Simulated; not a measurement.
# The stack of Ga2SSe under 1T-SnS2, shifted by a third of the diagonal between two gates

Aim: screening and gap of the neutral stack of Ga2SSe under 1T-SnS2, shifted by a third of the diagonal between oppositely charged gates.

Calculated with an electronic-structure code; plane-wave DFT, PBE-D3(BJ), built-in PAW.

This is a report of a sequence of runs, with most program output left out.

### Step 1. The structure

The cell holds 7 atoms: 1 Se, 2 Ga, 3 S and 1 Sn. Its edges and angles: a = 3.702 Å, b = 3.702 Å, c = 49.595 Å, α = 90.0°, β = 90.0°, γ = 120.0°. Regions: layer 1: Ga2SSe, 4 atoms (1 Se, 2 Ga and 1 S); layer 2: 1T-SnS2, 3 atoms (2 S and 1 Sn). Vacuum lies along c.

Structure file:

```cif
data_structure
_symmetry_space_group_name_H-M 'P 1'
_symmetry_Int_Tables_number 1
_cell_length_a 3.7025
_cell_length_b 3.7025
_cell_length_c 49.5948
_cell_angle_alpha 90.000
_cell_angle_beta 90.000
_cell_angle_gamma 120.000
_cell_volume 588.79
loop_
_atom_site_label
_atom_site_type_symbol
_atom_site_fract_x
_atom_site_fract_y
_atom_site_fract_z
_atom_site_occupancy
Se1 Se 0.33333 0.66667 0.40629 1
Ga2 Ga 0.00000 0.00000 0.43038 1
Ga3 Ga 0.00000 0.00000 0.47958 1
S4 S 0.33333 0.66667 0.49662 1
S5 S 0.00000 0.00000 0.55711 1
Sn6 Sn 0.33333 0.66667 0.57541 1
S7 S 0.66667 0.33333 0.59371 1
```

### Step 2. Relaxing the slab

The starting cell is a guess, so the in-plane lattice and the atoms are relaxed first, with the slab cut off from its images along the normal.

Input file input.yaml:

```yaml
crystal:
  lattice:
    - [3.7025, 0.0, 0.0]
    - [-1.85125, 3.2064590575, 0.0]
    - [0.0, 0.0, 49.5948421411]
  atoms:
    - { symbol: Se, position: [0.3333333333, 0.6666666667, 0.40629225] }
    - { symbol: Ga, position: [0.0, 0.0, 0.4303773716] }
    - { symbol: Ga, position: [0.0, 0.0, 0.479576036] }
    - { symbol: S, position: [0.3333333333, 0.6666666667, 0.4966176771] }
    - { symbol: S, position: [0.0, 0.0, 0.5571078383] }
    - { symbol: Sn, position: [0.3333333333, 0.6666666667, 0.5754077942] }
    - { symbol: S, position: [0.6666666667, 0.3333333333, 0.59370775] }
  periodic: [true, true, false]
kpoints:
  mp_grid: { grid: [12, 12, 1] }
hamiltonian:
  xc: pbe
  dispersion: d3bj
scf:
  occupations: { method: fermi_dirac, width: 0.05 }
  convergence: { dr2_threshold: 1.0e-09 }
relax:
  f_tol: 0.004
  max_steps: 90
  cell: {}
output:
  write_potential: true
  write_density: true
  volumetric_format: npy
```

Started as:

```
$ dft run input.yaml --threads 4 --pin off --max-ram 6144MiB --backend cpu --events-out ev --progress --plain --runs-dir out
```

It took 5 min on 4 threads of Arm Neoverse N1, shared host; peak memory 1.2 GiB.

Step by step:

| step | energy less that of the first step (eV) | largest force component (eV/Å) | volume (Å³) |
| --- | --- | --- | --- |
| 1 | 0.0000 | 6.0742 | 588.79 |
| 2 | -2.1594 | 3.7603 | 598.53 |
| 3 | -3.1810 | 1.8012 | 598.66 |
| 4 | -3.4831 | 0.4256 | 593.78 |
| 5 | -3.5749 | 0.1275 | 590.62 |
| 6 | -3.6021 | 0.1852 | 582.04 |
| 7 | -3.6100 | 0.0495 | 580.82 |
| 8 | -3.6104 | 0.0249 | 580.38 |
| 9 | -3.6104 | 0.0019 | 580.07 |
| 10* | -3.6099 | 0.0019 | 580.07 |

Relaxation steps marked * repeat the geometry before them on a plane-wave basis chosen anew for their cell, so energy and pressure can jump there.

Forces are held to the 6 operations that the run works with; a distortion that breaks them can't arise in this run.

| cell as run | before | after | change |
| --- | --- | --- | --- |
| a (Å) | 3.702 | 3.675 | -0.7 % |
| b (Å) | 3.702 | 3.675 | -0.7 % |

The atoms that moved most (Å, along periodic axes as changes of fractional coordinates times the final cell, across vacuum about the mean position):

```
atom     dx     dy      dz  length
  S7  0.000  0.000   0.992   0.992
 Sn6  0.000  0.000   0.420   0.420
 Se1  0.000  0.000  -0.391   0.391
 Ga2  0.000  0.000  -0.362   0.362
 Ga3  0.000  0.000  -0.356   0.356
  S4  0.000  0.000  -0.154   0.154
  S5  0.000  0.000  -0.150   0.150
```

The lattice constant a goes from 3.702 to 3.675 Å.

### Step 3. Gated layer, displacement field 0

The slab is cut off from its images along the normal. Two sheets of opposite charge stand for the gates, so the stack stays neutral in a displacement field; barriers ahead of the sheets keep electrons from leaking to them. The uncharged case sets the zero.

The cell differs from the one that the last finished run ended in (c 49.595 → 49.978 Å).

Input file input.yaml:

```yaml
crystal:
  lattice:
    - [3.6749873979, 0.0, 0.0]
    - [-1.8374936989, 3.1826324452, 0.0]
    - [0.0, 0.0, 49.9778032189]
  atoms:
    - { symbol: Se, position: [0.3333333333, 0.6666666667, 0.3931745442] }
    - { symbol: Ga, position: [0.0, 0.0, 0.4176684852] }
    - { symbol: Ga, position: [0.0, 0.0, 0.4666095099] }
    - { symbol: S, position: [0.3333333333, 0.6666666667, 0.4875537331] }
    - { symbol: S, position: [0.0, 0.0, 0.5476704309] }
    - { symbol: Sn, position: [0.3333333333, 0.6666666667, 0.5772347346] }
    - { symbol: S, position: [0.6666666667, 0.3333333333, 0.6068254558] }
  periodic: [true, true, false]
  symmetry: { detect: true }
kpoints:
  mp_grid: { grid: [24, 24, 1] }
  band_path:
    path: [[0, 0, 0], [0.5, 0, 0], [0.33333333, 0.33333333, 0], [0, 0, 0]]
    npoints: 16
hamiltonian:
  xc: pbe
  dispersion: d3bj
scf:
  occupations: { method: fermi_dirac, width: 0.02585 }
  convergence: { dr2_threshold: 1.0e-10 }
output:
  forces: true
  eigenvalues: true
  dos: { projected: true, e_range: [-3, 3], de: 0.01 }
  write_potential: true
  write_density: true
  volumetric_format: npy
  elf: true
external_charges:
  - { charge: 0, barrier: 10, axis: 3, height: 32.828, sigma: 0.25 }
  - { charge: 0, barrier: 10, axis: 3, height: 17.15, sigma: 0.25 }
```

It took 2.9 min on 4 threads; peak memory 1.9 GiB.

This step gave:

| Item | Value |
| --- | --- |
| gap along the path | 0.8699 eV |
| smallest direct gap along the path | 1.826 eV |
| gap, the smaller of path and mesh | 0.8699 eV |
| potential beyond the upper barrier and gate, less the barrier, from the Fermi level | 5.464 eV |

Running mean over a fixed 2.6 Å (it still follows the layers) of the planar mean; beyond a gate it holds the 10 eV model barrier. Table of electron's electrostatic potential energy less the Fermi level by z:

z (Å), electron's electrostatic potential energy less the Fermi level (eV) and a bar from the least value:
```
        4       15.1 #############################
        6       15.1 #############################
        8       15.1 #############################
       10       15.1 #############################
       12       15.1 #############################
       14       15.1 #############################
       16       14.3 ############################
       18        5.3 ###############
       20       -3.6 #
       22       -1.6 ####
       24       -4.4 
       26        1.3 #########
       28       -3.9 #
       30       -3.2 ##
       32        5.9 ################
       34       14.7 #############################
       36       15.5 ##############################
       38       15.5 ##############################
       40       15.5 ##############################
       42       15.5 ##############################
       44       15.5 ##############################
       46       15.5 ##############################
```

The density of states has structure finer than the step of the table below, so its rows give means over 0.2 eV, whole bins alone (the curve runs from -3 to 2.4 eV). Peaks (eV: height): -2.59: 8.76, -1.99: 8.98, -1.83: 10.6, -1.65: 10.3, -1.59: 13.3, -1.41: 15.1, -0.47: 9.25.

The density of states by energy, zero at the Fermi level of the run, which the smearing sets inside the gap; means over each step:

| energy (eV) | density of states (states/eV a cell) |
| --- | --- |
| -2.8 | 4.96 |
| -2.6 | 5.95 |
| -2.4 | 4.80 |
| -2.2 | 5.12 |
| -2.0 | 5.98 |
| -1.8 | 7.08 |
| -1.6 | 8.38 |
| -1.4 | 8.26 |
| -1.2 | 3.18 |
| -1.0 | 1.47 |
| -0.8 | 1.48 |
| -0.6 | 1.52 |
| -0.4 | 1.16 |
| -0.2 | 0 |
| 0.0 | 0 |
| 0.2 | 0 |
| 0.4 | 0.256 |
| 0.6 | 0.715 |
| 0.8 | 0.805 |
| 1.0 | 0.948 |
| 1.2 | 1.19 |
| 1.4 | 2.05 |
| 1.6 | 2.51 |
| 1.8 | 2.14 |
| 2.0 | 1.35 |
| 2.2 | 3.10 |

Projected DOS per atom over height of the atomic layer and energy from the Fermi level. Layers: Se Ga Ga S S Sn S from below.

Values in states/eV, 22 rows by 7 columns, each cell a mean:
```
0.62 0.87 0.90 0.60 0.02 0.02 0.01
0.24 0.34 0.53 0.34 0.02 0.02 0.01
0.05 0.07 0.20 0.13 0.42 0.60 0.43
0.01 0.01 0.02 0.01 0.76 0.97 0.77
0.01 0.01 0.01 0.01 0.41 0.54 0.41
0.00 0.00 0.01 0.00 0.27 0.37 0.27
0.00 0.00 0.01 0.00 0.22 0.30 0.22
0.00 0.00 0.01 0.00 0.18 0.25 0.18
0.00 0.00 0.00 0.00 0.01 0.01 0.01
0.00 0.00 0.00 0.00 0.00 0.00 0.00
0.00 0.00 0.00 0.00 0.00 0.00 0.00
0.40 0.16 0.13 0.50 0.05 0.01 0.04
0.51 0.19 0.16 0.42 0.03 0.00 0.02
0.71 0.23 0.16 0.31 0.02 0.00 0.02
0.76 0.28 0.18 0.28 0.57 0.01 0.60
0.96 0.39 0.29 0.37 2.90 0.07 2.90
1.27 0.55 0.44 0.68 2.61 0.11 2.49
1.18 0.51 0.36 0.96 1.65 0.13 1.77
1.90 0.53 0.22 1.13 0.69 0.13 0.71
1.45 0.37 0.22 1.44 0.57 0.18 0.66
1.51 0.41 0.35 1.77 0.54 0.24 0.75
0.86 0.34 0.47 1.72 0.59 0.28 0.63
```
Columns: height of the atomic layer (Å) from 19.6 to 30.3 (not evenly spaced); rows upwards: energy from the Fermi level (eV) from -2.98 to 2.37.

Electronic bands along the path, in eV, zero at the Fermi level of the run, which the smearing sets inside the gap:

| point | band 34 | band 35 | band 36 | band 37 | band 38 | band 39 | band 40 | band 41 |
| --- | --- | --- | --- | --- | --- | --- | --- | --- |
| Γ | -1.26 | -0.68 | -0.68 | -0.56 | 1.30 | 1.90 | 2.65 | 2.88 |
| halfway | -1.65 | -1.46 | -1.23 | -0.67 | 1.41 | 2.42 | 2.77 | 3.84 |
| M | -2.05 | -1.85 | -1.59 | -1.42 | 0.41 | 1.77 | 2.07 | 3.57 |
| halfway | -2.21 | -1.94 | -1.79 | -1.54 | 1.17 | 2.30 | 2.74 | 4.18 |
| K | -2.18 | -2.06 | -1.79 | -1.69 | 1.54 | 2.06 | 3.04 | 4.28 |
| halfway | -2.19 | -1.91 | -1.42 | -0.75 | 1.71 | 3.02 | 3.20 | 4.16 |
| Γ | -1.26 | -0.68 | -0.68 | -0.56 | 1.30 | 1.90 | 2.65 | 2.88 |

Force by atom:

| atom | x (eV/Å) | y (eV/Å) | z (eV/Å) | size |
| --- | --- | --- | --- | --- |
| Se1 | 0.000 | 0.000 | 0.123 | 0.123 |
| Ga2 | 0.000 | 0.000 | 0.021 | 0.021 |
| Ga3 | 0.000 | 0.000 | 0.001 | 0.001 |
| S4 | 0.000 | 0.000 | -0.002 | 0.002 |
| S5 | 0.000 | 0.000 | 0.001 | 0.001 |
| Sn6 | 0.000 | 0.000 | -0.014 | 0.014 |
| S7 | 0.000 | 0.000 | -0.086 | 0.086 |

Valence density in the ca plane at fractional y = 0.667, with atoms of Se and S and Sn within 0.2 Å of it. It is the smooth field of the valence electrons, not physical close to the nuclei.

Ten steps, logarithmic in the rise over the least value, from '0' (0 e/Å³) to '9' (29 e/Å³), each cell a mean:
```
00000000000000000000011110000011100000001111
00000000000000000000001111000011100000001111
00000000000000000000011110000011110000001111
00000000000000000011221110000011121100000111
00000000000000000013442110000012232210000011
00000000000000000126874210000012323310000002
00000000000000000137994210000012312320000002
00000000000000000125773210000012333310000001
00000000000000000012332110000011232210000011
00000000000000000001111110000011111100000111
```
Columns run along c (16.0 Å, from fractional 0.25 to 0.57 of the cell), rows up along a (3.7 Å). Atoms in or near the plane, at fractional coordinates: Se at (0.39, 0.33), S at (0.49, 0.33).

Electrostatic potential energy in the ca plane at fractional y = 0.667, with atoms of Se and S and Sn within 0.2 Å of it. With pseudopotentials it is smooth inside the atoms' cores, unlike the true potential.

Ten even steps from '0' (-28 eV) to '9' (10 eV), each cell a mean:
```
99999999999999777776665555666555566777766555
99999999999999777776665445666544566777766555
99999999999999777776665555666555566677776555
99999999999999777765445566666665545667776665
99999999999999777641112566666665201367777654
99999999999999777621320466777663000157777652
99999999999999777512431366777652000046777651
99999999999999777621320466676663000157777652
99999999999999777652113566666665212467777664
99999999999999777765555556666655555677776665
```
Columns run along c (16.0 Å, from fractional 0.25 to 0.57 of the cell; values clipped at the 3rd and 97th percentile), rows up along a (3.7 Å). Atoms in or near the plane, at fractional coordinates: Se at (0.39, 0.33), S at (0.49, 0.33).

ELF in the ca plane at fractional y = 0.667, with atoms of Se and S and Sn within 0.2 Å of it. It is the smooth field of the valence electrons, not physical close to the nuclei.

Values, 6 rows by 16 columns, each cell a mean:
```
0.27 0.31 0.41 0.23 0.22 0.05 0.44 0.71 0.34 0.37 0.72 0.57 0.10 0.00 0.00 0.00
0.36 0.30 0.36 0.28 0.38 0.13 0.37 0.68 0.33 0.37 0.68 0.50 0.08 0.00 0.00 0.00
0.68 0.23 0.14 0.57 0.80 0.58 0.11 0.35 0.25 0.26 0.36 0.16 0.02 0.00 0.00 0.00
0.61 0.22 0.08 0.66 0.40 0.84 0.06 0.15 0.12 0.14 0.14 0.02 0.00 0.00 0.00 0.00
0.66 0.22 0.09 0.66 0.58 0.79 0.06 0.18 0.15 0.17 0.16 0.03 0.00 0.00 0.00 0.00
0.61 0.25 0.20 0.48 0.75 0.43 0.18 0.48 0.29 0.30 0.48 0.26 0.03 0.00 0.00 0.00
```
Columns run along c (16.0 Å, from fractional 0.40 to 0.72 of the cell), rows up along a (3.7 Å). Atoms in or near the plane, at fractional coordinates: S at (0.49, 0.33), Sn at (0.58, 0.33).

The gap, the smaller of path and mesh, is 0.870 eV.

### Step 4. Gated layer, displacement field 0.543 V/nm

input.yaml: that of step 3 with these lines changed.

```diff
@@ -29,3 +29,2 @@
   eigenvalues: true
-  dos: { projected: true, e_range: [-3, 3], de: 0.01 }
   write_potential: true
@@ -33,5 +32,6 @@
   volumetric_format: npy
-  elf: true
 external_charges:
   - { charge: 0, barrier: 10, axis: 3, height: 32.828, sigma: 0.25 }
+  - { charge: -0.003509, axis: 3, height: 34.328, sigma: 0.33 }
   - { charge: 0, barrier: 10, axis: 3, height: 17.15, sigma: 0.25 }
+  - { charge: 0.003509, axis: 3, height: 15.65, sigma: 0.33 }
```

It took 3 min on 4 threads; peak memory 1.7 GiB; 12 min of CPU time.

This step gave:

- gap along the path: 0.9270 eV
- smallest direct gap along the path: 1.824 eV
- gap, the smaller of path and mesh: 0.9270 eV
- potential beyond the upper barrier and gate, less the barrier, from the Fermi level: 5.666 eV

The electronic bands at the labelled points (eV, zero at the Fermi level of the run, which the smearing sets inside the gap):

| point | band 34 | band 35 | band 36 | band 37 | band 38 | band 39 | band 40 | band 41 |
| --- | --- | --- | --- | --- | --- | --- | --- | --- |
| Γ | -1.23 | -0.73 | -0.73 | -0.59 | 1.31 | 1.88 | 2.68 | 2.85 |
| halfway | -1.63 | -1.51 | -1.20 | -0.70 | 1.44 | 2.39 | 2.74 | 3.87 |
| M | -2.09 | -1.88 | -1.57 | -1.39 | 0.43 | 1.75 | 2.04 | 3.59 |
| halfway | -2.25 | -1.94 | -1.78 | -1.52 | 1.20 | 2.27 | 2.70 | 4.16 |
| K | -2.19 | -2.10 | -1.75 | -1.68 | 1.57 | 2.02 | 3.01 | 4.24 |
| halfway | -2.23 | -1.89 | -1.40 | -0.78 | 1.74 | 2.98 | 3.17 | 4.13 |
| Γ | -1.23 | -0.73 | -0.73 | -0.59 | 1.31 | 1.88 | 2.68 | 2.85 |

Force by atom:

| atom | x (eV/Å) | y (eV/Å) | z (eV/Å) | size |
| --- | --- | --- | --- | --- |
| Se1 | 0.000 | 0.000 | 0.116 | 0.116 |
| Ga2 | 0.000 | 0.000 | 0.029 | 0.029 |
| Ga3 | 0.000 | 0.000 | 0.010 | 0.010 |
| S4 | 0.000 | 0.000 | -0.012 | 0.012 |
| S5 | 0.000 | 0.000 | -0.007 | 0.007 |
| Sn6 | 0.000 | 0.000 | 0.004 | 0.004 |
| S7 | 0.000 | 0.000 | -0.094 | 0.094 |

The gap, the smaller of path and mesh, is 0.927 eV.

### Step 5. Gated layer, displacement field 1.09 V/nm

input.yaml: that of step 4 with these lines changed.

```diff
@@ -34,4 +34,4 @@
   - { charge: 0, barrier: 10, axis: 3, height: 32.828, sigma: 0.25 }
-  - { charge: -0.003509, axis: 3, height: 34.328, sigma: 0.33 }
+  - { charge: -0.007018, axis: 3, height: 34.328, sigma: 0.33 }
   - { charge: 0, barrier: 10, axis: 3, height: 17.15, sigma: 0.25 }
-  - { charge: 0.003509, axis: 3, height: 15.65, sigma: 0.33 }
+  - { charge: 0.007018, axis: 3, height: 15.65, sigma: 0.33 }
```

Elapsed: 3 min, on 4 threads; peak memory 1.7 GiB.

The electronic bands at the labelled points (eV, zero at the Fermi level of the run, which the smearing sets inside the gap):

```csv
point,band 34,band 35,band 36,band 37,band 38,band 39,band 40,band 41
Γ,-1.20,-0.77,-0.77,-0.61,1.32,1.86,2.69,2.82
halfway,-1.61,-1.55,-1.17,-0.74,1.47,2.36,2.70,3.90
M,-2.13,-1.91,-1.54,-1.36,0.46,1.72,2.00,3.60
halfway,-2.28,-1.96,-1.77,-1.50,1.23,2.24,2.67,4.13
K,-2.21,-2.14,-1.72,-1.67,1.60,1.99,2.97,4.21
halfway,-2.28,-1.86,-1.38,-0.81,1.77,2.95,3.13,4.10
Γ,-1.20,-0.77,-0.77,-0.61,1.32,1.86,2.69,2.82
```

The gap, the smaller of path and mesh, is 0.983 eV.

### Step 6. Gated layer, displacement field 2.17 V/nm

input.yaml: that of step 5 with these lines changed.

```diff
@@ -29,2 +29,3 @@
   eigenvalues: true
+  dos: { projected: true, e_range: [-3, 3], de: 0.01 }
   write_potential: true
@@ -32,6 +33,7 @@
   volumetric_format: npy
+  elf: true
 external_charges:
   - { charge: 0, barrier: 10, axis: 3, height: 32.828, sigma: 0.25 }
-  - { charge: -0.007018, axis: 3, height: 34.328, sigma: 0.33 }
+  - { charge: -0.014035, axis: 3, height: 34.328, sigma: 0.33 }
   - { charge: 0, barrier: 10, axis: 3, height: 17.15, sigma: 0.25 }
-  - { charge: 0.007018, axis: 3, height: 15.65, sigma: 0.33 }
+  - { charge: 0.014035, axis: 3, height: 15.65, sigma: 0.33 }
```

Run time: 2.9 min. Hardware: 4 threads; peak memory 1.9 GiB; 12 min of CPU time.

The gap, the smaller of path and mesh, is 1.094 eV.

(Continued in part 2 of 2.)

[Logs are printed without paths, hosts, clocks, repeated set-up lines and the standing remarks that a program may print on its own settings, such as how far it seeks lower states.]

[Hosts, paths, dates, database ids (printed as entryN), source tags and the programs' standing remarks are cut or masked in the printed files.]

[Maps of the electrostatic potential energy from the program leave out the sawtooth potential of an applied field or a dipole correction, so their vacuum need not be flat; planar profiles and work functions include it.]

[The density of states shown here was stored with 400 of the rows of the run's finer table, so its peaks can read low, often by over a quarter, or be missed, and its means over a window can be off by a tenth or more.]
